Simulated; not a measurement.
PbO (zincblende), relaxed with r2SCAN, was run under altered settings. All numbers are computed, without spin polarisation but where a row says otherwise.

```
CELL_PARAMETERS angstrom
0.00000 2.79878 2.79878
2.79878 0.00000 2.79878
2.79878 2.79878 0.00000
ATOMIC_POSITIONS crystal
Pb 0.00000 0.00000 0.00000
O 0.25000 0.25000 0.25000
```

The base run's other keys:
```yaml
kpoints:
  mp_grid: { grid: [6, 6, 6] }
hamiltonian:
  xc: pbesol
scf:
  occupations: { method: fixed }
  n_extra_bands: 4
```

It takes 7 iterations with 869 plane waves at 420 eV and 16 k points, and leaves a mean stress of -0.91 GPa. The gap over this mesh is 0.393 eV. It ran on 4 threads of Arm Neoverse N1, with other jobs on the host.

Outcomes, with energy and stress as changes against the base:

| setting | outcome | ΔF (meV/atom) | Δ mean stress (GPa) | gap on the mesh (eV) | iterations | wall time |
| --- | --- | --- | --- | --- | --- | --- |
| basis.ecutrho_ratio: 12 | converged | 0.0 | 0.00 | 0.393 | 7 | 1.3 s |
| kpoints.mp_grid.grid: [5, 5, 5] | converged | -1.1 | -0.05 | 0.983 | 7 | 0.94 s |
| scf.mixing.preconditioner: resta | converged | 0.0 | 0.00 | 0.393 | 8 | 1.1 s |
| kpoints.mp_grid.grid: [3, 3, 3] | converged | -4.6 | -0.20 | 1.752 | 7 | 0.69 s |
| scf.occupations: cold 0.2 | converged, warned | +1.1 | -0.02 | 0.395 | 8 | 1 s |
| basis.ecutwfc: 200 | converged, warned | +5563 | -7.47 | 0.396 | 9 | 0.72 s |
| scf.n_extra_bands: 1 | converged | 0.0 | 0.00 | 0.393 | 7 | 0.95 s |
| scf.occupations: methfessel_paxton 0.5 | converged | +3.7 | -0.11 | – | 7 | 1.1 s |
| scf.mixing.preconditioner: kerker | converged | 0.0 | 0.00 | 0.393 | 8 | 1 s |
| scf.mixing.ndim: 1 | converged | 0.0 | 0.00 | 0.393 | 20 | 1.5 s |
| hamiltonian.dispersion: d4 | converged, warned | -161 | +1.62 | 0.393 | 7 | 1.1 s |
| scf.eigensolver.kind: dense | converged | 0.0 | 0.00 | 0.393 | 6 | 31 s |
| scf.occupations: cold 0.001 | converged | 0.0 | 0.00 | 0.393 | 7 | 1.2 s |
| scf.occupations: gaussian 1.5 | converged | -104 | -0.35 | – | 8 | 1.1 s |

A dash marks a value that wasn't obtained or can't be compared. Stress is positive in compression. The base took 1.1 s.

- kpoints.mp_grid.grid: [5, 5, 5]. The free energy moves by -1.1 meV an atom, the mean stress by -0.05 GPa and the gap on the mesh by +0.590 eV (to 0.983). The gap changes mostly because other points are sampled; a mesh that misses a band edge overestimates it. The mesh is too coarse.
- kpoints.mp_grid.grid: [3, 3, 3]. The free energy moves by -4.6 meV an atom, the mean stress by -0.20 GPa and the gap on the mesh by +1.359 eV (to 1.752). The gap changes mostly because other points are sampled; a mesh that misses a band edge overestimates it. The mesh is too coarse.
- scf.occupations: cold 0.2. The free energy moves by +1.1 meV an atom, the mean stress by -0.02 GPa and the gap on the mesh by +0.001 eV (to 0.395). The term −TS is +2.4 meV an atom, of a sign that arises since this scheme's broadening is partly negative. The width begins to be felt. Warned: smearing energy in gap.
- basis.ecutwfc: 200. 283 plane waves in place of 869. The free energy moves by +5563 meV an atom, the mean stress by -7.47 GPa and the gap on the mesh by +0.003 eV (to 0.396). The basis is too small: these are errors of the cutoff. Warned: cutoff below recommended, metallic iterate.
- hamiltonian.dispersion: d4. The free energy moves by -161 meV an atom, the mean stress by +1.62 GPa and the gap on the mesh by 0.000 eV (to 0.393). A pairwise correction adds to energy, forces and stress and leaves the bands alone. Warned: dispersion switch in reach.

Within 1 meV an atom, 0.1 GPa and 0.005 eV of the base stay: basis.ecutrho_ratio: 12; scf.mixing.preconditioner: resta; scf.n_extra_bands: 1; scf.mixing.preconditioner: kerker; scf.mixing.ndim: 1; scf.eigensolver.kind: dense; scf.occupations: cold 0.001.

Spin-orbit coupling is left out; in compounds of Pb, Bi, Tl or Hg it can lower a gap by up to about 1 eV, split its edges or invert the bands.
